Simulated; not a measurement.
Squeezing RbH (rocksalt type)

```yaml
crystal:
  lattice:
    - [0.00000, 3.02454, 3.02454]
    - [3.02454, 0.00000, 3.02454]
    - [3.02454, 3.02454, 0.00000]
  atoms:
    - { symbol: Rb, position: [0.00000, 0.00000, 0.00000] }
    - { symbol: H, position: [0.50000, 0.50000, 0.50000] }
```

The cell comes from a relaxation on PAW files under the same functional, begun from a prototype that needn't be the stable phase.

Its volume is scaled at fixed shape and fractional positions.

Level of theory: DFT with PBE, scalar-relativistic, in the program; a Γ-centred 14×14×14 k mesh, Fermi–Dirac smearing of 0.05 eV, no spin polarisation. LAPW: all electrons, basis error target 1 meV/atom; PAW: frozen-core files, cutoff 420 eV; crystal datasets: all electrons, by PAW datasets that the program makes for each cell; norm-conserving: pseudopotentials, cutoff 980 eV.

Energies are extrapolated to zero smearing and count from the unscaled cell; pressure is positive in compression; gaps take the mesh and a band path. No temperature or zero-point motion is included.

The structure type is held throughout; the real material can change phase at far lower pressure.

```
V/V0  V (Å³/atom)  P LAPW (GPa)  ΔE LAPW (eV/atom)  P PAW − LAPW (GPa)  ΔE PAW − LAPW (meV/atom)  gap (eV)
1.00        27.67          0.01              0.000                0.00                       0.0      2.92
0.95        26.28          0.65              0.003                0.00                       0.0         –
0.85        23.52             ?                  ?                   ?                         ?         ?
0.75        20.75          5.69              0.098                0.00                       0.1         –
0.65        17.98         11.14              0.238                0.00                       0.1         –
0.55        15.22          21.0              0.507                0.01                       0.2         –
0.45        12.45          40.5              1.019                0.01                       0.4         –
0.40        11.07          57.4              1.436                0.00                       0.4      0.66
```

Problem. Fit the Vinet equation to the LAPW pressures shown (residuals weighted by 1/(|P| + 0.03·Pmax)), and predict the pressure of the withheld row.

Solution. The fit gives V0 = 27.71 Å³/atom, B0 = 10.8 GPa and B0′ = 4.25. At 23.52 Å³/atom, x = (V/V0)^(1/3) = 0.9468, and P = 3·B0·(1 − x)/x²·exp[1.5·(B0′ − 1)·(1 − x)] = 2.50 GPa. The run itself gave 2.54 GPa (-1.7 % off) and ΔE = 0.029 eV/atom.

Problem. At the smallest volume, how far do crystal datasets and norm-conserving lie from LAPW in pressure?

Solution. crystal datasets: 0.00 GPa; norm-conserving: -0.01 GPa, on a LAPW pressure of 57.4 GPa.

Run times: 18 timed runs behind this (inputs of 2 atoms) needed 1.2 to 5.7 s of wall time each (median 2.8 s), on one thread of Intel Xeon 6975P-C (Granite Rapids). Launch command: `dft run input.yaml --threads 1 --pin off --max-ram 2048MiB --backend cpu --events-out ev --progress --plain --runs-dir out`. The hosts were shared, and the program was a development build.
